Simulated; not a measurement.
Level of theory: DFT PBE, scalar-relativistic, plane waves, PAW. Settings: cutoff 420 eV, Γ-centred meshes spaced at most about 0.3 Å⁻¹, and about 0.25 Å⁻¹ or finer for metals (2π included), Gaussian smearing. No spin polarisation.

These are static total energies at zero pressure.

Compare these two cells of Li4Zr3O, each relaxed at this level.

A.

```
Li Zr O
1.0
     3.20677    0.00000    0.00000
    -1.60338    2.77714    0.00000
     0.00000    0.00000   17.73487
Li Zr O
4 3 1
Direct
  0.00000 0.00000 0.85365
  0.66667 0.33333 0.44281
  0.33333 0.66667 0.58187
  0.66667 0.33333 0.71525
  0.33333 0.66667 0.99582
  0.66667 0.33333 0.14952
  0.33333 0.66667 0.29302
  0.00000 0.00000 0.07506
```

B.

```
Li Zr O
1.0
     3.14886    0.00000    0.00000
    -1.57443    2.72699    0.00000
     0.00000    0.00000   17.31055
Li Zr O
4 3 1
Direct
  0.66667 0.33333 0.53900
  0.33333 0.66667 0.46100
  0.66667 0.33333 0.29825
  0.33333 0.66667 0.70175
  0.00000 0.00000 0.00000
  0.66667 0.33333 0.84998
  0.33333 0.66667 0.15002
  0.00000 0.00000 0.50000
```

**Question.** Which is lower in energy, and by how much?

**Answer.** A is lower, by 24 meV/atom. A has space group P3m1 (No. 156), 19.7 Å³/atom and no gap on its mesh; B has space group P-3m1 (No. 164), 18.6 Å³/atom and no gap. Counting Li or Zr atoms around O (for each partner element, those within 1.25 times its shortest distance or 1.15 times the sum of covalent radii, where it is the nearest in units of that sum or under 1.3), A and B both have O 6. The lower one is the more open, so pressure narrows the difference. Both come from invented guesses. The lowest form computed isn't among them: it has space group I4/mmm (No. 139), 18.6 Å³/atom and lies 39 meV/atom below the best shown.

The k mesh leaves some 4 meV/atom of noise in the energy of each metallic cell. Cells relaxed within their symmetry can be saddle points. Some structure types and database cells were kept out of the candidates from the start, so a known form may be missing.
